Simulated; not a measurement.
Two free-standing sheets computed with a PAW code: SnF2 (2H monolayer, relaxed with r2SCAN, a = 3.599 Å); ZnBr2 (2H monolayer, relaxed with r2SCAN, a = 3.652 Å). These are one-electron levels of isolated sheets against the vacuum level; interface dipoles and quasiparticle corrections are left out. All cells are spin-unpolarised, without nuclear motion, and some may be hypothetical.

| level | SnF2 valence top (eV) | SnF2 conduction bottom (eV) | ZnBr2 valence top (eV) | ZnBr2 conduction bottom (eV) |
| --- | --- | --- | --- | --- |
| PBE | -6.96 | -4.62 | -6.73 | -4.05 |
| r2SCAN | -7.14 | -4.61 | -7.11 | -3.84 |
| HSE06 | -7.66 | -4.51 | -7.52 | -3.67 |
| PBE0 | -8.04 | -4.18 | -7.89 | -3.35 |

Question: Work out the band offsets of the pair with HSE06.

Answer: Valence offset: -7.52 − (-7.66) = 0.14 eV, with ZnBr2 on top. Conduction offset: |-4.51 − (-3.67)| = 0.84 eV, with SnF2 lower.

Question: Which type of alignment is that, and where do carriers collect?

Answer: Type II: holes collect in ZnBr2 and electrons in SnF2, across an interlayer gap of -4.51 − (-7.52) = 3.01 eV. All levels in the table give this type.

Question: What is the lattice mismatch?

Answer: (3.652 − 3.599)/3.599 = +1.5 %, small enough for a commensurate stack with little strain.

Question: Do the edges of ZnBr2 straddle the water redox levels at pH 0, −4.44 and −5.67 eV?

Answer: The conduction bottom, -3.67 eV, lies 0.77 eV above H⁺/H₂, and the valence top, -7.52 eV, 1.85 eV below O₂/H₂O: yes, before overpotentials and solvation.

No spin-orbit coupling is included; it can move band edges with weight on the heavy atoms by tenths of an eV.

The meshes of the hybrids are coarse, so their gaps aren't converged to the digits shown.

For some runs the program warns that the potential is rough where the density is thin, which bears on empty states near the vacuum.

Cost: 12 timed runs behind this (inputs of 3 atoms) needed 6.6 s to 2.4 min of wall time each (median 45 s), on 2 to 4 threads of AMD EPYC 7R13 (Zen 3) or Arm Neoverse N1, plus one NVIDIA H100 GPU for 4 of the runs. Among them: PBE band structure (2 runs), 6.6 to 10 s each on 2 to 4 threads; HSE06 single point (2 runs), 57 s to 2.4 min each on 2 to 4 threads, plus one NVIDIA H100 GPU for one of the runs. Each time covers all that its run computed. The hosts were shared with other jobs. The program was a development build.
